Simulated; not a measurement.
**SiRu, one cell by several methods**

```yaml
crystal:
  lattice:
    - [0.00000, 2.44293, 2.44293]
    - [2.44293, 0.00000, 2.44293]
    - [2.44293, 2.44293, 0.00000]
  atoms:
    - { symbol: Ru, position: [0.00000, 0.00000, 0.00000] }
    - { symbol: Si, position: [0.50000, 0.50000, 0.50000] }
```

Atom numbers follow the list: Ru1, Si2.

The structure comes from a relaxation in the same program, started in the rocksalt type, and has space group Fm-3m. Whether it is a known phase or the ground state wasn't checked.

Levels of theory: DFT, PBE, PAW with the program's default frozen-core files, scalar-relativistic; DFT, PBE, all-electron LAPW, scalar-relativistic.

For PAW: a Γ-centred 12×12×12 k mesh, Fermi–Dirac smearing of 0.08 eV, cutoff 420 eV, no spin polarisation. LAPW targets a basis error of 1 meV/atom. The runs share mesh, smearing and spin set-up. Plane-wave (PAW) pressures include the program's estimate of the Pulay term.

Stress and pressure are positive in compression.

Levels count from the Fermi level.

PAW results:

```json
{"quantity": "pressure (GPa)", "PAW": "0.01"}
{"quantity": "highest filled level at L (eV)", "PAW": "-0.807"}
{"quantity": "lowest empty level at L (eV)", "PAW": "0.621"}
{"quantity": "highest filled level at W (eV)", "PAW": "-0.314"}
{"quantity": "lowest empty level at W (eV)", "PAW": "0.322"}
{"quantity": "highest filled level at X (eV)", "PAW": "-0.318"}
{"quantity": "lowest empty level at X (eV)", "PAW": "0.011"}
```

Task: What does LAPW (all electrons) give for the same quantities?

Result: 
```
                      quantity    LAPW
                pressure (GPa)    0.02
highest filled level at L (eV)  -0.806
  lowest empty level at L (eV)   0.622
highest filled level at W (eV)  -0.314
  lowest empty level at W (eV)   0.322
highest filled level at X (eV)  -0.318
  lowest empty level at X (eV)   0.009
```

Of two timed runs behind this (inputs of 2 atoms), the shorter took 12 s of wall time and the longer 15 s, on one thread (processor not recorded). The program was a development build.
